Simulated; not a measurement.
# Ga$_{3}$CuN single point

The input, for the program (plane waves, PAW):

```yaml
crystal:
  lattice:
    - [-0.007376, 3.881467, -0.010203]
    - [3.841667, -0.007376, 2.4e-05]
    - [1.917115, 1.950091, -4.851403]
  atoms:
    - { symbol: "N", position: [0.139791, 0.161264, 0.745603], spin: 0.0 }
    - { symbol: Cu, position: [0.441657, 0.482175, 0.990971], spin: 1.0 }
    - { symbol: Ga, position: [0.842203, 0.34555, 0.261131], spin: 0.0 }
    - { symbol: Ga, position: [0.39852, 0.899479, 0.242138], spin: 0.0 }
    - { symbol: Ga, position: [0.742148, 0.725986, 0.481696], spin: 0.0 }
kpoints:
  mp_grid: { grid: [5, 5, 4], shift: [0.0, 0.5, 0.5] }
magnetization:
  spin_polarized: true
scf:
  occupations: { method: fermi_dirac, width: 0.0122 }
  lower_state_search: "off"
  max_iter: 200
hamiltonian:
  pseudopotentials: { kind: paw }
  xc: pbe
basis:
  ecutwfc: 420
  fft_grid_basis: typed
output:
  forces: true
  stress: true
  eigenvalues: true
  populations: true
  elf: true
  write_potential: true
  volumetric_format: npy
  dos:
    e_range: [-12, 8]
    de: 0.05
    projected: { site_lists: { Cu: [Cu], Ga: [Ga], "N": ["N"] } }
checkpoint:
  read: saved_state
```

The run starts from an earlier solution of this cell. No atom carries over 0.3 μB, and the net moment is 0.16 μB a cell; the state need not be the lowest.

Excerpt of what it printed:

```
Pseudopotentials: kind: paw
Pseudopotential: N, paw, valence charge 5, recommended cutoff 420 eV (normal), N.paw
Pseudopotential: Cu, paw, valence charge 19, recommended cutoff 420 eV (normal), Cu.paw
Pseudopotential: Ga, paw, valence charge 13, recommended cutoff 420 eV (normal), Ga.paw
Functional definition: PBE
  exchange = pbe_x(kappa = kappa, mu = beta*pi^2/3)
  correlation = pbe_c(beta = beta)
Crystal: 5 atoms, lattice volume = 72.264 Å³
Basis set: ecut = 420 eV, 1425 PW (Γ), exchange–correlation on 54×54×80 points (8 copies of the dense FFT grid, shifted against one another)
Bands: 39, of which v1, the nominal top of the filled ones, is band 32 counted from 1 (31 counted from 0)
Symmetry: 1 space group operations
Space group: P1 (ITA 1), of the structure as read, at distance tolerance 4.2e-5 Å
Magnetic group: BNS 1.1 (UNI 1), of the structure as read, at distance tolerance 4.2e-5 Å
k-points: 50 of 100 (time reversal used)
Initial density: read from a saved state, or passed on in memory by an earlier SCF of this step, an earlier step, the calling program or the single point that the run made first
Starting moments: Σ|m| = 1 μB on 1 of 5 sites; this step starts from the density that it was given
Functional: x = pbe(κ = 0.804, μ = 0.2195), c = pbe(β = 0.0667)
Magnetization: -0.1554 μB (31.4223 up, 31.5777 down)
Absolute magnetization: 0.2365 μB (∫|ρ↑−ρ↓|, with the PAW one-centre terms)
Spin contamination: 0.0128 ħ² per cell (⟨S²⟩ above its minimum at these occupations)
Per-site moments (μB) at R_I (Å): [(-0.1734, 1.0939), (-0.0012, 0.8920), (-0.0020, 0.8941), (0.0009, 0.8896), (0.0023, 0.8896)]
Free energy (F): -18350.6885 eV
Harris-Foulkes:  -18350.6885 eV  (|F-HF|=5.46e-11)
Internal energy: -18350.6876 eV  (E = F + TS)
E sigma→0 (E₀):  -18350.6881 eV
Entropy (-TS):   -0.0009 eV (-0.175 meV/atom)
Fermi energy:    10.7828 eV
--- Forces (eV/Å), atoms counted from 1 ---
  atom   1  N      1.0379     0.7820    -0.3759
  atom   2  Cu     1.2660     0.1879     3.2242
  atom   3  Ga    -0.2300    -0.8096     1.7991
  atom   4  Ga    -1.7011    -2.1975     1.5652
  atom   5  Ga    -0.3728     2.0372    -6.2127
--- Stress (GPa, compression-positive) ---
       29.7511      -0.9620       3.2677
       -0.9620      22.7492      -3.6680
        3.2677      -3.6680      17.8914
  P = ⅓ Tr σ = 23.4639 GPa (234.639 kbar)
--- Löwdin populations: 5 sites ---
  site symbol       q [e]    m [muB]
     0      N      5.5343    -0.1967
     1     Cu     18.2307     0.0019
     2     Ga     13.0068     0.0028
     3     Ga     12.9810     0.0120
     4     Ga     13.0401     0.0235
  spilling = 0.0033 (of n_electrons = 63.0000)
```

Origin: a cell with a point defect, so it need not be a known compound. Caveats: the k mesh is coarse if the cell is a metal; atoms or cell far from equilibrium.

Run time: the run behind this (5 atoms in its input) needed 93 s of wall time on one thread (processor not recorded). The program was a development build.
